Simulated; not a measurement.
AlBAs2, ordered on the zincblende lattice (I-42d) with 8 atoms a cell at its r2SCAN geometry, run in a plane-wave code at 3 levels of theory. The calculation is non-magnetic, and the structure need not be a phase that has been made.

The PBE+SOC input:
```yaml
crystal:
  lattice:
    - [-2.6539613795, 2.6539613795, 5.0892085865]
    - [2.6539613795, -2.6539613795, 5.0892085865]
    - [2.6539613795, 2.6539613795, -5.0892085865]
  atoms:
    - { symbol: B, position: [0.0, 0.0, 0.0] }
    - { symbol: As, position: [0.375, 0.3224427837, 0.4474427837] }
    - { symbol: B, position: [0.75, 0.25, 0.5] }
    - { symbol: As, position: [0.0724427837, 0.625, -0.0525572163] }
    - { symbol: Al, position: [0.5, 0.5, 0.0] }
    - { symbol: As, position: [0.875, 0.9275572163, 0.5525572163] }
    - { symbol: Al, position: [0.25, 0.75, 0.5] }
    - { symbol: As, position: [0.6775572163, 0.125, 0.0525572163] }
kpoints:
  mp_grid: { grid: [8, 8, 8] }
  band_path:
    path:
      - [0.0, 0.0, 0.0]
      - [0.0, 0.0, 0.5]
      - [0.25, 0.25, 0.25]
      - [0.0, 0.5, 0.0]
      - [0.5, 0.5, -0.5]
      - [0.3179874424, 0.6820125576, -0.3179874424]
      - [-0.3179874424, 0.3179874424, 0.3179874424]
      - [-0.1359748847, 0.1359748847, 0.5]
      - [0.5, 0.5, -0.1359748847]
    npoints: 1
hamiltonian:
  xc: pbe
scf:
  occupations: { method: fermi_dirac, width: 0.02 }
  n_extra_bands: 12
magnetization:
  noncollinear: true
  spin_orbit: true
output:
  forces: true
  stress: true
  eigenvalues: true
```

Main results, then, where recorded, the levels near the gap in eV from the Fermi energy (columns number the bands from 0), one row a point of the path (Γ, X, P, N, M, S, S₀, R, G):
```
Crystal: 8 atoms, lattice volume = 143.384 Å³
Symmetry: 8 space group operations + 8 with time reversal
Magnetic group: BNS 122.334 (UNI 994)
```
```
Basis set: ecut = 420 eV, 2825 PW (Γ)
Bands: 84, of which v1, the nominal top of the filled ones, is band 72 counted from 1 (71 counted from 0)
k-points: 59 of 512 (time reversal used)
Free energy (F): -20812.903570 eV
Fermi energy:    8.953931 eV
--- Forces (eV/Å), atoms counted from 1 ---
  atom   1  B       0.00000      0.00000      0.00000
  atom   2  As    -0.14197      0.00000      0.00000
  atom   3  B       0.00000      0.00000      0.00000
  atom   4  As      0.00000    -0.14197      0.00000
  atom   5  Al      0.00000      0.00000      0.00000
  atom   6  As      0.14197      0.00000      0.00000
  atom   7  Al      0.00000      0.00000      0.00000
  atom   8  As      0.00000      0.14197      0.00000
--- Stress (GPa, compression-positive) ---
        1.897032       0.000000       0.000000
        0.000000       1.897032       0.000000
        0.000000       0.000000       1.640430
  P = ⅓ Tr σ = 1.8115 GPa (18.115 kbar)
```
```tsv
band_64	band_65	band_66	band_67	band_68	band_69	band_70	band_71	band_72	band_73	band_74	band_75	band_76	band_77
-3.157	-3.157	-0.668	-0.668	-0.391	-0.391	-0.388	-0.388	0.376	0.376	1.038	1.038	2.247	2.247
-1.758	-1.758	-1.746	-1.746	-1.444	-1.444	-1.424	-1.424	1.388	1.388	1.394	1.394	2.672	2.672
-1.829	-1.813	-1.813	-1.775	-1.742	-1.722	-1.714	-1.714	2.074	2.074	2.074	2.082	2.221	2.231
-2.686	-2.686	-2.541	-2.541	-1.895	-1.895	-1.612	-1.612	2.540	2.540	2.646	2.646	3.057	3.057
-2.730	-2.730	-2.730	-2.730	-1.961	-1.961	-1.961	-1.961	0.968	0.968	0.968	0.968	1.230	1.230
-2.874	-2.829	-2.760	-2.710	-1.728	-1.708	-1.301	-1.286	1.083	1.095	2.292	2.293	3.021	3.053
-2.874	-2.829	-2.760	-2.710	-1.728	-1.708	-1.301	-1.286	1.083	1.095	2.292	2.293	3.021	3.053
-1.917	-1.917	-1.859	-1.859	-1.673	-1.673	-1.622	-1.622	1.748	1.748	1.762	1.762	3.286	3.286
-1.917	-1.917	-1.859	-1.859	-1.673	-1.673	-1.622	-1.622	1.748	1.748	1.762	1.762	3.286	3.286
```

The PBE+SOC gap is direct at Γ: 0.76 eV.

Problem. In the first input these blocks are replaced (the band path and keys that only write files left aside):
```yaml
kpoints:
  mp_grid: { grid: [4, 4, 4] }
hamiltonian:
  xc: hse06
scf:
  occupations: { method: fixed }
  n_extra_bands: 6
```
(magnetization left out)
What comes out?

Solution.
```
Basis set: ecut = 420 eV, 2825 PW (Γ)
Bands: 42, of which v1, the nominal top of the filled ones, is band 36 counted from 1 (35 counted from 0)
k-points: 13 of 64 (time reversal used)
Exchange kernel: α = 0.2500, screened, ω = 0.2079 Å⁻¹, Wigner–Seitz truncation, v(0) = 1046.3156 eV·Å³, q-mesh 4×4×4
hybrid outer 1: dexx = +2.254e-2 eV, tail = 1.97e-4 eV
hybrid outer 2: dexx = +1.776e-6 eV, tail = 5.18e-8 eV, Δε = 1.60e-3 eV, ΔF = 3.11e-3 eV/Å
Free energy (F): -20818.497598 eV
Fermi energy:    8.076901 eV
--- Forces (eV/Å), atoms counted from 1 ---
  atom   1  B       0.00000      0.00000      0.00000
  atom   2  As    -0.11733      0.00000      0.00000
  atom   3  B       0.00000      0.00000      0.00000
  atom   4  As      0.00000    -0.11733      0.00000
  atom   5  Al      0.00000      0.00000      0.00000
  atom   6  As      0.11733      0.00000      0.00000
  atom   7  Al      0.00000      0.00000      0.00000
  atom   8  As      0.00000      0.11733      0.00000
--- Stress (GPa, compression-positive) ---
       -0.480650       0.000000       0.000000
        0.000000      -0.480650       0.000000
        0.000000       0.000000      -0.586550
  P = ⅓ Tr σ = -0.5159 GPa (-5.159 kbar)
```
```tsv
band_32	band_33	band_34	band_35	band_36	band_37	band_38
-2.987	-0.007	0.000	0.000	1.463	2.154	3.696
-1.381	-1.381	-1.063	-1.063	2.619	2.619	3.983
-1.437	-1.437	-1.374	-1.374	3.307	3.307	3.533
-2.371	-2.248	-1.509	-1.231	3.747	3.948	4.307
-2.439	-2.439	-1.638	-1.638	2.084	2.084	2.349
-2.554	-2.480	-1.336	-0.894	2.212	3.503	4.341
-2.554	-2.480	-1.336	-0.894	2.212	3.503	4.341
-1.518	-1.518	-1.277	-1.277	2.986	2.986	4.660
-1.518	-1.518	-1.277	-1.277	2.986	2.986	4.660
```
With HSE06 the gap is 1.46 eV and direct, at Γ. The mean pressure at these positions is -0.5 GPa, compression counted positive. The stress of a hybrid is loosely converged here.

Problem. In the first input these blocks are replaced (the band path and keys that only write files left aside):
```yaml
kpoints:
  mp_grid: { grid: [4, 4, 4] }
hamiltonian:
  xc: pbe0
scf:
  occupations: { method: fixed }
  n_extra_bands: 6
```
(magnetization left out)
What comes out?

Solution.
```
Basis set: ecut = 420 eV, 2825 PW (Γ)
Bands: 42, of which v1, the nominal top of the filled ones, is band 36 counted from 1 (35 counted from 0)
k-points: 13 of 64 (time reversal used)
hybrid outer 1: dexx = +3.323e-2 eV, tail = 2.52e-4 eV
hybrid outer 2: dexx = +6.274e-6 eV, tail = 1.27e-7 eV, Δε = 2.76e-3 eV, ΔF = 2.18e-3 eV/Å
hybrid outer 3: dexx = +8.124e-10 eV, tail = 5.09e-10 eV, Δε = 2.42e-5 eV, ΔF = 3.97e-5 eV/Å
Free energy (F): -20818.783115 eV
Fermi energy:    7.750629 eV
--- Forces (eV/Å), atoms counted from 1 ---
  atom   1  B       0.00000      0.00000      0.00000
  atom   2  As    -0.10956      0.00000      0.00000
  atom   3  B       0.00000      0.00000      0.00000
  atom   4  As      0.00000    -0.10956      0.00000
  atom   5  Al      0.00000      0.00000      0.00000
  atom   6  As      0.10956      0.00000      0.00000
  atom   7  Al      0.00000      0.00000      0.00000
  atom   8  As      0.00000      0.10956      0.00000
--- Stress (GPa, compression-positive) ---
       -0.588364       0.000000       0.000000
        0.000000      -0.588364       0.000000
        0.000000       0.000000      -0.682547
  P = ⅓ Tr σ = -0.6198 GPa (-6.198 kbar)
```
```tsv
band_32	band_33	band_34	band_35	band_36	band_37	band_38
-3.039	-0.008	0.000	0.000	2.118	2.816	4.344
-1.405	-1.405	-1.086	-1.086	3.273	3.273	4.656
-1.466	-1.466	-1.401	-1.401	3.978	3.978	4.196
-2.417	-2.295	-1.540	-1.265	4.424	4.631	4.987
-2.483	-2.483	-1.670	-1.670	2.738	2.738	3.011
-2.596	-2.530	-1.364	-0.913	2.865	4.175	5.030
-2.596	-2.530	-1.364	-0.913	2.865	4.175	5.030
-1.540	-1.540	-1.298	-1.298	3.637	3.637	5.350
-1.540	-1.540	-1.298	-1.298	3.637	3.637	5.350
```
With PBE0 the gap is 2.12 eV and direct, at Γ. With the atoms held, the mean pressure is -0.6 GPa (compression positive). The stress of a hybrid is loosely converged here.

The hybrids run on coarser meshes, which limits their stresses and small splittings of levels.

Totals of different functionals, or with and without spin-orbit coupling, can't be compared.

Only the levels marked +SOC include spin-orbit coupling.

The meshes of the hybrids are coarse, so their gaps aren't converged to the digits shown.

Time and hardware: 6 timed runs behind this (inputs of 8 atoms) needed 25 s to 5.1 min of wall time each (median 92 s), on 4 threads of Intel Xeon at 2.5 GHz (Skylake/Cascade Lake). Of these: PBE band structure, 25 s; PBE relaxation, 55 s; r2SCAN relaxation, 82 s; HSE06 single point, 5 min; PBE0 single point, 5.1 min. Launch command: `dft run input.yaml --threads 4 --pin off --max-ram 6451MiB --backend cpu --events-out ev --progress --plain --runs-dir out`. This isn't a like-for-like benchmark. The hosts were shared, so the times are rough. The program was a development build.
